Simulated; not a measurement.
# P started on a Si site next to H started in the widest void in 4H-SiC, 97 atoms, charge +1

These are results of DFT, PBEsol, PAW, plane waves, not measurements.

Command:

```sh
dft run in.yaml --threads 8 --pin off --max-ram 118750MiB --runs-dir r --events-out ev --progress --plain --backend cuda --devices 0, --max-vram 170GiB
```

The input less its lattice and atoms (starting moments on atoms near the defect: 1 μB in all):

```yaml
crystal:
  symmetry: { detect: false }
kpoints:
  mp_grid: { grid: [1, 1, 1], shift: [0.25, 0.25, 0.25] }
hamiltonian:
  xc: pbesol
total_charge: 1
magnetization:
  spin_polarized: true
scf:
  occupations: { method: fermi_dirac, width: 0.01 }
relax:
  f_tol: 0.03
  max_steps: 80
  escape_saddle: false
  adjacent_minimum: "off"
output:
  forces: true
  eigenvalues: true
  populations: true
  charged_corrections: { epsilon: 9.7 }
```

Start:

```xyz
97
Lattice="9.2342 0.0000 0.0000 0.0000 10.6627 0.0000 0.0000 0.0000 10.0759" Properties=species:S:1:pos:R:3 pbc="T T T"
Si    9.2196   10.6335    5.0487
Si    3.0733    0.0272    5.0422
Si    1.5499    2.6869    5.0611
Si    9.2136    5.3353    5.0475
Si    6.1448   10.6451    5.0366
Si    4.6164    2.6522    5.0477
Si    1.5712    8.0135    5.0504
Si    7.6868    2.6674    5.0425
Si    6.1313    5.3561    5.0528
Si    4.6136    7.9709    5.0304
Si    7.6721    7.9881    5.0226
Si    0.0187    1.7592    2.4981
Si    3.0848    1.7773    2.5440
Si    1.5388    4.4182    2.5094
Si    0.0151    7.0659    2.5496
Si    6.1678    1.7621    2.5114
Si    4.6174    4.4882    2.5281
Si    3.0411    7.1032    2.5151
Si    1.5499    9.7938    2.5186
Si    7.7082    4.4592    2.5261
Si    6.1590    7.0746    2.5401
Si    4.6910    9.7903    2.5104
Si    7.7191    9.7885    2.5079
Si    1.5375    0.8963    7.5780
Si    9.2302    3.5517    7.5386
Si    4.6174    0.9118    7.5239
Si    3.0711    3.5269    7.5590
Si    1.5656    6.2193    7.5644
Si    0.0059    8.9271    7.5452
Si    7.6692    0.8946    7.5558
Si    6.1767    3.5538    7.5300
Si    4.6186    6.1807    7.5828
Si    3.0660    8.8679    7.5589
Si    7.6915    6.2270    7.5517
Si    6.1566    8.8982    7.5189
Si    9.2140    0.0057   10.0547
Si    3.0643   10.6601   10.0726
Si    1.5176    2.6945   10.0528
Si    9.2000    5.3630    0.0144
Si    6.1640    0.0250    0.0073
Si    4.5980    2.6475   10.0726
Si    3.0651    5.3233    0.0114
Si    1.5138    7.9824   10.0651
Si    7.7140    2.6645   10.0609
Si    6.1455    5.3375   10.0579
Si    4.6331    8.0164   10.0618
Si    7.6725    7.9982    0.0142
P     3.0836    5.3593    5.0077
C     9.2092   10.6526    1.8609
C     3.1151    0.0163    1.8867
C     1.5547    2.6446    1.9008
C     0.0238    5.3170    1.8721
C     6.1737    0.0112    1.9039
C     4.6280    2.6583    1.8887
C     3.0655    5.3138    1.9034
C     1.5262    7.9509    1.8949
C     7.7072    2.6643    1.8809
C     6.1754    5.3889    1.8685
C     4.5893    7.9787    1.8905
C     7.6743    8.0510    1.9165
C     9.2293   10.6619    6.9439
C     3.0841   10.6563    6.9405
C     1.5207    2.6670    6.9474
C     0.0534    5.3385    6.8896
C     6.1693    0.0212    6.9110
C     4.6942    2.6394    6.9663
C     3.0724    5.3096    6.8752
C     1.5722    7.9747    6.9234
C     7.6883    2.6452    6.9100
C     6.1822    5.3572    6.9355
C     4.5729    7.9748    6.9011
C     7.6858    7.9976    6.9159
C     9.1970    1.7692    4.4097
C     3.0684    1.7891    4.4230
C     1.5290    4.4574    4.4164
C     0.0288    7.0985    4.4480
C     6.1593    1.7717    4.4159
C     4.6597    4.3999    4.4023
C     3.0472    7.1069    4.3606
C     1.5177    9.7883    4.3921
C     7.7061    4.4770    4.4451
C     6.1733    7.0735    4.4138
C     4.5546    9.7800    4.4072
C     7.6919    9.7642    4.4122
C     1.5319    0.9153    9.4336
C     0.0078    3.5345    9.4446
C     4.6295    0.8976    9.4711
C     3.0765    3.6031    9.4579
C     1.5340    6.1972    9.4685
C     9.2155    8.8675    9.4530
C     7.6909    0.9282    9.4284
C     6.1913    3.5513    9.4222
C     4.5866    6.2385    9.4657
C     3.0799    8.8690    9.4644
C     7.6823    6.2205    9.4906
C     6.1685    8.8734    9.4653
H     3.0768    3.5351    3.4896
```

Steps:

```
 step  energy less the first (eV)  largest force component (eV/Å)
start                       0.000                           1.907
    1                      -1.386                           1.059
    2                      -1.825                           0.169
    3                      -1.832                           0.041
    4                      -1.832                           0.011
```

End:

```
Si P C H
1.0
     9.23420    0.00000    0.00000
     0.00000   10.66274    0.00000
     0.00000    0.00000   10.07595
Si P C H
47 1 48 1
Direct
  0.00063 0.99998 0.50023
  0.33347 0.99837 0.50076
  0.16730 0.24862 0.50203
  0.99852 0.50180 0.50130
  0.66637 0.99993 0.50024
  0.49966 0.24864 0.50199
  0.16521 0.74975 0.50108
  0.83352 0.24966 0.50035
  0.66853 0.50189 0.50134
  0.50181 0.74970 0.50108
  0.83349 0.75113 0.50055
  0.99954 0.16645 0.24954
  0.33336 0.16764 0.24950
  0.16921 0.41630 0.24849
  0.99978 0.66669 0.24995
  0.66712 0.16643 0.24951
  0.49741 0.41629 0.24840
  0.33332 0.66659 0.24848
  0.16674 0.91686 0.24979
  0.83337 0.41650 0.24943
  0.66690 0.66672 0.24998
  0.49982 0.91684 0.24981
  0.83332 0.91670 0.25013
  0.16651 0.08281 0.75069
  0.99937 0.33321 0.75058
  0.50004 0.08283 0.75068
  0.33328 0.33194 0.74943
  0.16488 0.58436 0.74951
  0.99966 0.83380 0.75074
  0.83330 0.08327 0.75040
  0.66722 0.33324 0.75052
  0.50172 0.58432 0.74947
  0.33329 0.83352 0.75077
  0.83323 0.58398 0.75119
  0.66690 0.83379 0.75072
  0.99993 0.00006 0.00034
  0.33327 0.00015 0.00036
  0.16618 0.25002 0.99881
  0.00013 0.49973 0.00020
  0.66663 0.00003 0.00031
  0.50044 0.25003 0.99874
  0.33329 0.50049 0.99808
  0.16678 0.75006 0.99998
  0.83332 0.24976 0.00006
  0.66645 0.49972 0.00014
  0.49978 0.75004 0.99996
  0.83331 0.75017 0.00047
  0.33363 0.50086 0.50118
  0.99997 0.99985 0.18779
  0.33332 0.00001 0.18766
  0.16512 0.24938 0.18598
  0.00071 0.49986 0.18820
  0.66669 0.99980 0.18777
  0.50168 0.24937 0.18582
  0.33334 0.50217 0.18454
  0.16671 0.74989 0.18807
  0.83335 0.25005 0.18751
  0.66607 0.49992 0.18825
  0.50002 0.74988 0.18804
  0.83337 0.74996 0.18780
  0.99998 0.00010 0.68750
  0.33322 0.99986 0.68785
  0.16624 0.24991 0.68809
  0.99941 0.49999 0.68777
  0.66647 0.00012 0.68750
  0.50022 0.24994 0.68807
  0.33324 0.50033 0.68144
  0.16652 0.75025 0.68762
  0.83324 0.24993 0.68742
  0.66701 0.50001 0.68772
  0.49993 0.75023 0.68762
  0.83323 0.75021 0.68787
  0.00084 0.16758 0.43788
  0.33345 0.16563 0.43917
  0.17202 0.41997 0.44139
  0.99965 0.66695 0.43821
  0.66607 0.16755 0.43786
  0.49489 0.42007 0.44136
  0.33346 0.66098 0.44025
  0.16744 0.91543 0.43797
  0.83350 0.41628 0.43785
  0.66727 0.66696 0.43820
  0.49943 0.91537 0.43800
  0.83346 0.91751 0.43821
  0.16669 0.08327 0.93822
  0.99966 0.33346 0.93797
  0.49990 0.08324 0.93821
  0.33329 0.33410 0.93674
  0.16689 0.58316 0.93673
  0.00009 0.83330 0.93855
  0.83329 0.08322 0.93825
  0.66699 0.33347 0.93792
  0.49972 0.58314 0.93669
  0.33330 0.83333 0.93842
  0.83332 0.58331 0.93895
  0.66651 0.83325 0.93854
  0.33360 0.33219 0.32515
```

The calculation finished and met its thresholds.

Time: 5.3 s of wall time on one NVIDIA GB200 with 8 processor threads, on a host shared with other runs; peak host memory 2 GiB.

Task: How much energy did the relaxation gain, and which atom moved most?

Result: 1.83 eV in 4 steps, from a start with small random displacements (neighbours that lie too close to an added atom are first pushed off); atom 97 (H) moved 0.21 Å, the median atom 0.04 Å (drift of the whole cell removed).

The moment started at 1 μB and ended at 1.0 μB; no other spin state is shown. The one k point has no symmetry partners, which can distort the end along one axis.
